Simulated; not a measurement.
4 guesses for Tl2Se and where they end

Method: DFT PBE, scalar-relativistic, plane waves, PAW. All cells share a 420 eV cutoff and Γ-centred k meshes spaced about 0.3 Å⁻¹ or finer (0.25 for metals, 2π included). No spin polarisation in the final relaxations.

Each guess was relaxed in cell and atoms at zero pressure, within the symmetry of its start. All energies are static (0 K, no zero-point motion). Coordination counts Se atoms around Tl (those within 1.25 times the shortest such distance or 1.15 times the sum of covalent radii; the shortest distance is added where it is long for a bond; a slash parts the counts of unlike sites).

| guess | made from | start group | V start (Å³/atom) | end group | V end (Å³/atom) | coordination at the end | gap on mesh (eV) | E over the lowest end (meV/atom) |
| --- | --- | --- | --- | --- | --- | --- | --- | --- |
| 1 | MoSe2 type | P6_3/mmc | 27.6 | P6_3/mmc | 35.5 | Tl 3 | 0 | 0 |
| 2 | GeI2 type | P-3m1 | 28.2 | ? | ? | ? | ? | ? |
| 3 | LaSe2 type | P4/nmm | 27.4 | P4/nmm | 32.7 | Tl 4 from 3.3 Å/1+4 | 0 | 72 |
| 4 | Pt2W type | Immm | 28.5 | I4/mmm | 32.8 | Tl 4 from 3.2 Å | 0.14 | 62 |

Guess 2 as it starts:

```
CELL_PARAMETERS angstrom
3.90002 0.00000 0.00000
-1.95001 3.37752 0.00000
0.00000 0.00000 6.41190
ATOMIC_POSITIONS crystal
Tl 0.33333 0.66667 0.25000
Tl 0.66667 0.33333 0.75000
Se 0.00000 0.00000 0.00000
```

Q: Predict the end of this guess and its energy over the lowest end.

A: It ends in the anti-cadmium iodide type, space group P-3m1 (No. 164), with a = 4.506 Å, c = 6.035 Å, 35.4 Å³/atom and no gap; its coordination is Tl 3. It lies 1 meV/atom over the lowest end, within the noise of guess 1 and below guess 4. Counting Se atoms around Tl, this end and the lowest (guess 1) both have Tl 3.

Space group P-3m1 (No. 164). a = 4.506 Å, b = 4.506 Å, c = 6.035 Å, α = 90.00°, β = 90.00°, γ = 120.00°
| atom | site | symmetry | x | y | z |
| --- | --- | --- | --- | --- | --- |
| Tl | 2d | 3m. | 0.3333 | 0.6667 | 0.2732 |
| Se | 1a | -3m. | 0.0000 | 0.0000 | 0.0000 |

Formation energies are uncorrected and refer to the elements' standard structures at the same level.

Q: Is the lowest end bound against the elements?

A: Yes: its formation energy is −0.37 eV/atom. It lies below the elements, which doesn't yet make it stable against other compounds or structures.

The k mesh leaves some 4 meV/atom of noise in the energy of each metallic cell. No dispersion correction is applied, so the spacing and binding between layers, chains or molecules are poorly described (P6_3/mmc, P-3m1, I4/mmm, P4/nmm), and this can change margins and order among such cells. These runs have no spin–orbit coupling, which can matter for Tl. Kohn–Sham gaps at this level usually fall short of measured ones. The missing spin–orbit coupling can work the other way here. The zero gap of P6_3/mmc, P-3m1, P4/nmm may come from the functional, which often closes small gaps. The reference form of Se is held partly by dispersion forces, which this level lacks. With atoms moved at random, P6_3/mmc and P-3m1 came back. Without a clear test, and held by symmetry: I4/mmm and P4/nmm. A lower structure may well exist outside this small set. Some candidate types were left out of the draw beforehand, so a known form may be missing.

Cost: 8 of the runs behind this (PBE cell relaxation; inputs of 3 to 6 atoms) took 8.4 s to 3.6 min of wall time each (median 63 s), on one thread of Arm Neoverse V1. Launch command: `dft run input.yaml --threads 1 --pin off --max-ram 2560MiB --backend cpu --events-out ev --progress --plain --runs-dir out`. The hosts were shared with other jobs. The program was a development build.
